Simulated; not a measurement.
Level of theory: DFT PBE, scalar-relativistic, plane waves, PAW. Cutoff 420 eV, Γ-centred meshes of about 0.25 Å⁻¹ or finer for metals and 0.3 Å⁻¹ for insulators (2π included), Gaussian smearing. No spin polarisation.

Temperature and zero-point effects are left out.

Two relaxed structures of Ti₂C₅:

1.

Space group P-6m2 (No. 187). a = 3.259 Å, b = 3.259 Å, c = 9.833 Å, α = 90.00°, β = 90.00°, γ = 120.00°
| atom | site | symmetry | x | y | z |
| --- | --- | --- | --- | --- | --- |
| Ti | 2i | 3m. | 0.6667 | 0.3333 | 0.8561 |
| C | 2g | 3m. | 0.0000 | 0.0000 | 0.2346 |
| C | 1b | -6m2 | 0.0000 | 0.0000 | 0.5000 |
| C | 2g | 3m. | 0.0000 | 0.0000 | 0.3697 |

2.

Space group C2/m (No. 12). a = 12.532 Å, b = 2.636 Å, c = 4.339 Å, α = 90.00°, β = 100.16°, γ = 90.00°
| atom | site | symmetry | x | y | z |
| --- | --- | --- | --- | --- | --- |
| Ti | 4i | m | 0.0813 | 0.5000 | 0.7987 |
| C | 4i | m | 0.2435 | 0.0000 | 0.9124 |
| C | 4i | m | 0.2505 | 0.0000 | 0.5786 |
| C | 2a | 2/m | 0.0000 | 0.0000 | 0.0000 |

Problem. Which form is favoured at zero pressure, and by what margin per atom?

Solution. Cell 2 is lower, by 0.31 eV/atom. Cell 1 has space group P-6m2 (No. 187), 12.9 Å³/atom and no gap on its mesh; cell 2 has space group C2/m (No. 12), 10.1 Å³/atom and no gap. Counting C atoms around Ti (those within 1.25 times the shortest such distance or 1.15 times the sum of covalent radii, 1.27 where that leaves under three; a plus sign parts nearer from farther groups), cell 1 has Ti 3 and cell 2 has Ti 2+3. Cell 1 holds C–C units of three or more atoms (shortest 1.28 Å); cell 2 holds C–C nets (shortest 1.47 Å). The denser one is the lower, and pressure would at first widen the difference. Even the lower one lies +0.21 eV/atom against the reference forms of the elements (uncorrected), so neither is stable at this level. Both come from trial cells of a structure search, whose lowest cell (P-3m1, 9.6 Å³/atom) lies 44 meV/atom below the lower of the two.

A magnetic state wasn't ruled out in cells without spin, among them P-6m2. Trial moments fell under 0.15 μB along the way in C2/m; another start might hold them. With atoms moved at random, cell 2 came back. Cell 1 had no clear such test and can be a saddle point. Some structure types and database cells were kept out of the candidates from the start, so a known form may be missing.

Wall times with 7 atoms in the input, where recorded: PBE single point (2 runs), 17 to 30 s each; PBE cell relaxation (3 runs), 85 s to 6.8 min each. They ran on one thread of Intel Xeon Platinum 8259CL (Skylake/Cascade Lake). Launch command: `dft run input.yaml --threads 1 --pin off --max-ram 2560MiB --backend cpu --events-out ev --progress --plain --runs-dir out`. Each time covers all that its run computed. The hosts were shared, and the program was a development build.
